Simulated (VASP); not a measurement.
# SnO: Mössbauer parameters, by potentials

SnO, P4/nmm (no. 129), 4 atoms in the cell.

| Potentials | Quadrupole splitting of Sn (mm/s) | Time (s) |
|---|---|---|
| Sn_d, O | 1.367 | 40 |
| Sn, O | 1.381 | 25 |
| Sn_d_GW, O_GW | 1.399 | 53 |
| Sn_d, O_h | 1.367 | 42 |

## Input of the first row

INCAR:
```
SYSTEM = SnO
GGA = PE
PREC = Accurate
ENCUT = 950
EDIFF = 1E-7
LREAL = .False.
LASPH = .True.
ALGO = Normal
NELM = 120
LWAVE = .False.
LCHARG = .False.
ISMEAR = 0
SIGMA = 0.02
KPAR = 4
LEFG = .True.
QUAD_EFG = -132 -25.58
```

KPOINTS:
```
k-points
0
Gamma
  6 6 5
```

POSCAR:
```
SnO
1.0
    3.8136952200      0.0000000000      0.0000000000
    0.0000000000      3.8136952200      0.0000000000
    0.0000000000      0.0000000000      4.8869133000
Sn O
2 2
Direct
    0.5000000000      0.0000000000      0.7646261400
    0.0000000000      0.5000000000      0.2353738600
    0.0000000000      0.0000000000      0.0000000000
    0.5000000000      0.5000000000      0.0000000000
```

Commands:
```
cat potpaw_PBE.64/Sn_d/POTCAR potpaw_PBE.64/O/POTCAR > POTCAR
mpirun -np 4 vasp_std > vasp.out
```

Changes of the last row against the first:
```
- cat potpaw_PBE.64/Sn_d/POTCAR potpaw_PBE.64/O/POTCAR > POTCAR
+ cat potpaw_PBE.64/Sn_d/POTCAR potpaw_PBE.64/O_h/POTCAR > POTCAR
```

VASP 6.6.1 took 40 s on 4 cores (Intel Xeon Platinum 8488C (Sapphire Rapids)), a shared host.
